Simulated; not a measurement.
# Which arrangement of a defect in spinel ZnAl2O4 is lowest?

Calculated with an electronic-structure code (density functional theory, PAW, plane waves); no spin–orbit coupling unless a column names it. Supercell GaZn8O32Al15, charge 0, a = 8.091 Å, b = 8.091 Å, c = 8.091 Å, α = 90.00°, β = 90.00°, γ = 90.00°, the single k point (¼, ¼, ¼) without its symmetry partners. All starts hold the same atoms, so total energies compare directly. Each was relaxed with PBEsol in a fixed cell; other functionals are single points on PBEsol atoms.

Starts (places in fractions of the cell):
- start 1: Ga started on a Zn site and Zn started on an Al site, 5.26 Å apart on the ideal sites at (0.875, 0.375, 0.375; 0.500, 0.000, 0.000)
- start 2: Ga started on a Zn site and Zn started on an Al site, 3.35 Å apart on the ideal sites at (0.875, 0.375, 0.375; 0.750, 0.250, 0.000)
- start 3: Ga started on an Al site at (0.500, 0.500, 0.500)

Task: Which start is likely to end lowest, and by about how much?

Result: PBEsol: start 3, by 0.59 eV over the next; HSE06: start 3, by 0.58 eV over the next.

| start | PBEsol energy above the lowest (eV) | HSE06 energy above the lowest (eV) | moment (μB; PBEsol, HSE06) | nearest atoms at the end (Å) |
| --- | --- | --- | --- | --- |
| start 1 | 0.63 | 0.60 | 0 (no spin) | O 1.85, O 1.86, O 1.86, O 1.86 |
| start 2 | 0.59 | 0.58 | 0 (no spin) | O 1.84, O 1.87, O 1.87, O 1.88 |
| start 3 | 0.00 | 0.00 | 0 (no spin) | O 1.98, O 1.98, O 1.98, O 1.98 |

The functionals agree on the lowest. By HSE06 the Boltzmann weight of the second against the lowest is about 0.001 at 1000 K, before site counts and vibrations.

Nearest atoms count from the first placed atom, else from the first vacant site. Each end is a point of small forces, not tested as a minimum, and a lower structure may exist that no start reached.

Wall-clock times with 56 atoms in the input: PBEsol relaxation (3 runs), 11 to 22 s each; HSE06 single point (3 runs), 46 s to 1.9 min each. They ran on 8 threads of various Arm Neoverse and Intel Xeon processors. Launch command: `dft run in.yaml --threads 8 --pin off --max-ram 13300MiB --runs-dir r --events-out ev --progress --plain`. Each time covers all that its run computed. The hosts were shared, so the times are rough. The program was a development build.
